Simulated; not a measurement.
The following input was run with an electronic-structure code.

```yaml
crystal:
  lattice:
    - [4.1131894096, 0.0, 0.0]
    - [0.0, 4.1131894096, 0.0]
    - [0.0, 0.0, 26.1023436847]
  atoms:
    - { symbol: B, position: [0.5, 0.8007944495, 0.2873305206] }
    - { symbol: B, position: [0.5, 0.1992055505, 0.2873305206] }
    - { symbol: B, position: [0.8007944495, 0.5, 0.2873305206] }
    - { symbol: B, position: [0.1992055505, 0.5, 0.2873305206] }
    - { symbol: B, position: [0.5, 0.5, 0.3347295036] }
    - { symbol: Gd, position: [0.0, 0.0, 0.3661201776], spin: 7.42 }
    - { symbol: B, position: [0.5, 0.5, 0.3975108515] }
    - { symbol: B, position: [0.5, 0.8007944495, 0.4449098345] }
    - { symbol: B, position: [0.5, 0.1992055505, 0.4449098345] }
    - { symbol: B, position: [0.8007944495, 0.5, 0.4449098345] }
    - { symbol: B, position: [0.1992055505, 0.5, 0.4449098345] }
    - { symbol: B, position: [0.5, 0.5, 0.4923088175] }
    - { symbol: Gd, position: [0.0, 0.0, 0.5236994915], spin: 7.42 }
    - { symbol: B, position: [0.5, 0.5, 0.5550901655] }
    - { symbol: B, position: [0.5, 0.8007944495, 0.6024891485] }
    - { symbol: B, position: [0.5, 0.1992055505, 0.6024891485] }
    - { symbol: B, position: [0.8007944495, 0.5, 0.6024891485] }
    - { symbol: B, position: [0.1992055505, 0.5, 0.6024891485] }
    - { symbol: B, position: [0.5, 0.5, 0.6498881314] }
    - { symbol: Gd, position: [0.0, 0.0, 0.6812788054], spin: 7.42 }
    - { symbol: B, position: [0.5, 0.5, 0.7126694794] }
basis:
  ecutwfc: 420
kpoints:
  mp_grid: { grid: [9, 9, 1] }
hamiltonian:
  xc: pbe
scf:
  occupations: { method: gaussian, width: 0.1 }
  lower_state_search: "off"
output:
  forces: true
  eigenvalues: true
  populations: true
  write_density: true
  write_potential: true
  elf: true
  volumetric_format: npy
magnetization:
  spin_polarized: true
relax:
  adjacent_minimum: "off"
  f_tol: 0.02
  max_steps: 60
efield:
  axis: 3
  dipole_correction: true
  ramp_width: 0.04
checkpoint:
  read: start.run
  write: ck
  compress: false
  write_wavefunctions: false
  write_every: 100000
```

Command:
```bash
dft run input.yaml --threads 4 --pin off --max-ram 10240MiB --backend cpu --events-out ev --progress --plain --runs-dir out
```

These are results of DFT PBE, scalar-relativistic, plane waves, PAW, not measurements. start.run holds the state of the preceding run at this geometry.

Part of what the program printed, abridged (final results; tables in files aren't shown):

```
WARN: The output density's exchange-correlation potential varies sharply where the density is thin. Do not read a vacuum level from v_tot or v_xc, or from such a field of the output density. On a cell that repeats whose density bears no net charge and no dipole along the vacuum's axis use v_es (v_loc + v_h of the components); under efield.dipole_correction with no amplitude use v_es + v_field, which holds any external_charges[].barrier, or the levels of the report's work_function block, which leave it out; under a non-zero efield.amplitude the vacuum is tilted and has no level; on a cell that repeats and bears such a dipole with no correction it is tilted too, and efield.dipole_correction wi ...
SCF converged after 8 iterations
Magnetization: 20.0834 μB (64.0417 up, 43.9583 down)
Absolute magnetization: 21.2973 μB (∫|ρ↑−ρ↓|, with the PAW one-centre terms)
Spin contamination: 0.6450 ħ² per cell (⟨S²⟩ above its minimum at these occupations)
Per-site moments (μB) at R_I (Å): [(-0.02079102, 0.67805793), (-0.02079102, 0.67805793), (-0.02079102, 0.67805793), (-0.02079102, 0.67805793), (-0.01065803, 0.68285176), (6.80186567, 1.09257930), (0.00303681, 0.68285176), (8.47101311e-6, 0.67859036), (8.47101311e-6, 0.67859036), (8.47101311e-6, 0.67859036), (8.47101311e-6, 0.67859036), (-0.00128760, 0.67587673), (6.77723511, 1.24105096), (-0.00196735, 0.67587673), (-0.00477133, 0.67564448), (-0.00477133, 0.67564448), (-0.00477133, 0.67564448), (-0.00477133, 0.67564448), (-0.01935182, 0.66282418), (6.83891021, 1.22194077), (-0.08489881, 0.66282418)]
Free energy (F): -30805.970130 eV
Harris-Foulkes:  -30805.970131 eV  (|F-HF|=2.53e-8)
Internal energy: -30805.944273 eV  (E = F + TS)
E sigma→0 (E₀):  -30805.957202 eV
Entropy (-TS):   -0.025858 eV (-1.231 meV/atom)
Fermi energy:    2.751238 eV
Dipole field:    D = -0.013886 V/Å  (p = -0.033888 e·Å, saw-weighted, corrected)
Work function:   Φ+ = 5.8441 eV   Φ− = 5.4817 eV
Levels:          The Fermi level and band energies are counted from a zero that moves with the ramp; work functions are not
--- Per-component energies (eV) ---
  E_band       = -812.506789
  E_kinetic    = 2082.755792
  E_local      = -79836.850975  (includes V_loc(G=0)·N_el)
  E_nonlocal   = 1096.289915
  E_hartree    = 38828.843549
  E_xc         = -1274.975305
  E_vxc        = -1440.708257  (∫ρ·V_xc dr)
  E_paw        = -20772.862609  (= ΣΔE_a)
  E_vpaw       = -371.440940  (= ΣTr[D̂ρ^β])
  E_aug_tail   = -0.000047  (compensation charges beyond the density's cutoff)
  E_efield     = 0.000235  (sawtooth field / dipole correction)
  E_vefield    = -0.224928  (∫n·V_field dr)
  E_ewald      = 29070.855170
  E_smearing   = -0.025858  (= −TS)
--- Forces (eV/Å), atoms counted from 1 ---
  atom   1  B      0.00000000     0.00683709    -0.00073769
  atom   2  B      0.00000000    -0.00683709    -0.00073769
  atom   3  B      0.00683709     0.00000000    -0.00073769
  atom   4  B     -0.00683709     0.00000000    -0.00073769
  atom   5  B      0.00000000     0.00000000     0.00405667
  atom   6  Gd     0.00000000     0.00000000     0.00062290
  atom   7  B      0.00000000     0.00000000     0.00644001
  atom   8  B      0.00000000    -0.00585559    -0.00007997
  atom   9  B      0.00000000     0.00585559    -0.00007997
  atom  10  B     -0.00585559     0.00000000    -0.00007997
  atom  11  B      0.00585559     0.00000000    -0.00007997
  atom  12  B      0.00000000     0.00000000    -0.00458360
  atom  13  Gd     0.00000000     0.00000000    -0.00100332
  atom  14  B      0.00000000     0.00000000    -0.00260453
  atom  15  B      0.00000000    -0.00308162    -0.00023031
  atom  16  B      0.00000000     0.00308162    -0.00023031
  atom  17  B     -0.00308162     0.00000000    -0.00023031
  atom  18  B      0.00308162     0.00000000    -0.00023031
  atom  19  B      0.00000000     0.00000000     0.00365784
  atom  20  Gd     0.00000000     0.00000000     0.00049584
  atom  21  B      0.00000000     0.00000000    -0.00268132
--- Band table (eV; the first three rows and the last of 30) ---
  k-point 0 ↑: bands = ["-42.8163", "-42.5002", "-42.1703", "-20.3626", "-20.2297", "-20.2297", "-19.9752", "-19.8828", "-19.8828", "-19.7607", "-19.6215", "-19.6215", "-12.5577", "-12.1341", "-10.6807", "-7.4306", "-6.1960", "-5.0639", "-4.7450", "-4.7450", "-4.3584", "-4.2698", "-4.2698", "-3.9623", "-3.9035", "-3.5390", "-3.4543", "-3.2955", "-3.2955", "-3.0970", "-3.0498", "-2.0074", "-2.0074", "-1.9940", "-1.9841", "-1.9403", "-1.9403", "-1.9014", "-1.8390", "-1.7967", "-1.7967", "-1.7369", "-1.7352", "-1.7352", "-1.7131", "-1.6415", "-1.5647", "-1.5581", "-1.5581", "-1.3938", "-1.3938", "-1.3746", "-1.3277", "-0.0236", "-0.0236", "0.2731", "0.7205", "0.7205", "1.2158", "1.3324", "1.707 ...
  k-point 1 ↑: bands = ["-42.8159", "-42.4998", "-42.1698", "-20.3597", "-20.2462", "-20.2279", "-19.9734", "-19.8978", "-19.8811", "-19.7584", "-19.6417", "-19.6191", "-12.5147", "-12.1047", "-10.6237", "-7.3543", "-6.1795", "-5.6680", "-5.1184", "-4.7017", "-4.6725", "-4.3261", "-4.2196", "-4.1931", "-3.6920", "-3.4749", "-3.2842", "-3.2234", "-3.1130", "-2.5941", "-2.3303", "-2.0219", "-2.0081", "-1.9935", "-1.9858", "-1.9382", "-1.9382", "-1.8739", "-1.8132", "-1.7943", "-1.7919", "-1.7470", "-1.7363", "-1.7281", "-1.6920", "-1.6291", "-1.5656", "-1.5543", "-1.5534", "-1.4288", "-1.3904", "-1.3010", "-1.2620", "-0.5895", "-0.1454", "0.1516", "0.4818", "0.5415", "0.9597", "1.5329", "1.727 ...
  k-point 2 ↑: bands = ["-42.8148", "-42.4987", "-42.1686", "-20.3526", "-20.2876", "-20.2231", "-19.9691", "-19.9351", "-19.8766", "-19.7533", "-19.6917", "-19.6132", "-12.4016", "-12.0265", "-10.4704", "-7.1509", "-6.6068", "-6.0575", "-5.8154", "-5.1766", "-4.5865", "-4.5768", "-4.1508", "-4.0804", "-3.5948", "-3.3822", "-3.2527", "-2.9826", "-2.2687", "-2.1083", "-2.0299", "-2.0144", "-2.0002", "-1.9914", "-1.9294", "-1.9165", "-1.8407", "-1.8163", "-1.7796", "-1.7596", "-1.7572", "-1.7276", "-1.7234", "-1.6042", "-1.5884", "-1.5651", "-1.5415", "-1.5392", "-1.4996", "-1.3875", "-1.3862", "-1.2806", "-1.1327", "-0.7825", "-0.4249", "-0.4093", "-0.0034", "0.4197", "0.4238", "1.0123", "1.3 ...
  k-point 14 ↓: bands = ["-39.8097", "-39.4615", "-39.1413", "-18.2177", "-18.2160", "-18.1609", "-17.8086", "-17.8068", "-17.7509", "-17.6440", "-17.6408", "-17.5622", "-11.9674", "-11.6088", "-10.0732", "-7.0075", "-6.9895", "-6.5687", "-6.4490", "-6.4286", "-5.6379", "-5.5905", "-5.4057", "-4.2153", "-3.0611", "-2.4699", "-2.2668", "-2.0741", "-2.0276", "-1.4988", "-1.4678", "-1.3431", "-0.6356", "0.0560", "0.1193", "0.2912", "0.3759", "0.8551", "0.8976", "1.3767", "2.2480", "2.2773", "2.4096", "2.5142", "2.5663", "2.9954", "3.0057", "3.0748", "3.0873", "3.1351", "3.1399", "3.1495", "3.3322", "3.3337", "3.3661", "3.3727", "3.3785", "3.3911", "3.4919", "3.5766", "3.6029", "3.6237", "3.6800 ...
--- Relaxed structure (7 steps of the walk, 7 accepted, 0 SCFs on fresh bases) ---
  F+E_penalty+E_count = -30805.97013048 eV   max|allowed force component| = 6.837e-3 eV/Å
  atoms:
    - { symbol: B, position: [0.5, 0.80018221, 0.28781609] }
    - { symbol: B, position: [0.5, 0.19981778, 0.28781609] }
    - { symbol: B, position: [0.80018221, 0.5, 0.28781609] }
    - { symbol: B, position: [0.19981778, 0.5, 0.28781609] }
    - { symbol: B, position: [0.5, 0.5, 0.33557885] }
    - { symbol: Gd, position: [0.0, 0.0, 0.34347103] }
    - { symbol: B, position: [0.5, 0.5, 0.39899837] }
    - { symbol: B, position: [0.5, 0.80002531, 0.44640115] }
    - { symbol: B, position: [0.5, 0.19997468, 0.44640115] }
    - { symbol: B, position: [0.80002531, 0.5, 0.44640115] }
    - { symbol: B, position: [0.19997468, 0.5, 0.44640115] }
    - { symbol: B, position: [0.5, 0.5, 0.49351985] }
    - { symbol: Gd, position: [0.0, 0.0, 0.52557817] }
    - { symbol: B, position: [0.5, 0.5, 0.55629157] }
    - { symbol: B, position: [0.5, 0.80089343, 0.60363664] }
    - { symbol: B, position: [0.5, 0.19910656, 0.60363664] }
    - { symbol: B, position: [0.80089343, 0.5, 0.60363664] }
    - { symbol: B, position: [0.19910656, 0.5, 0.60363664] }
    - { symbol: B, position: [0.5, 0.5, 0.65337541] }
    - { symbol: Gd, position: [0.0, 0.0, 0.67904969] }
    - { symbol: B, position: [0.5, 0.5, 0.71493488] }
--- Löwdin populations: 21 sites ---
  site symbol       q [e]    m [muB]
     0      B      3.0824    -0.0501
     1      B      3.0824    -0.0501
     2      B      3.0824    -0.0501
     3      B      3.0824    -0.0501
     4      B      3.1002    -0.0263
     5     Gd     16.9555     6.9198
     6      B      3.1665     0.0065
     7      B      3.1541    -0.0003
     8      B      3.1541    -0.0003
     9      B      3.1541    -0.0003
    10      B      3.1541    -0.0003
    11      B      3.1673    -0.0029
    12     Gd     16.8497     6.8297
    13      B      3.1681    -0.0072
    14      B      3.1669    -0.0130
    15      B      3.1669    -0.0130
    16      B      3.1669    -0.0130
    17      B      3.1669    -0.0130
    18      B      3.2372    -0.0319
    19     Gd     17.0384     6.9587
    20      B      3.3125    -0.2933
  spilling = 0.003620 (of n_electrons = 108.000000)
```

The relaxation met its thresholds.

Time: 6.2 min on 4 threads of Arm Neoverse V1, with other jobs on the host, peak memory 1.7 GiB.

The state reached may not be the lowest one. Spin-orbit coupling is left out, which matters for the bands of heavy elements. Without a Hubbard U the f levels lie too near the Fermi level, so gaps, band edges and the localisation of f electrons are unreliable.
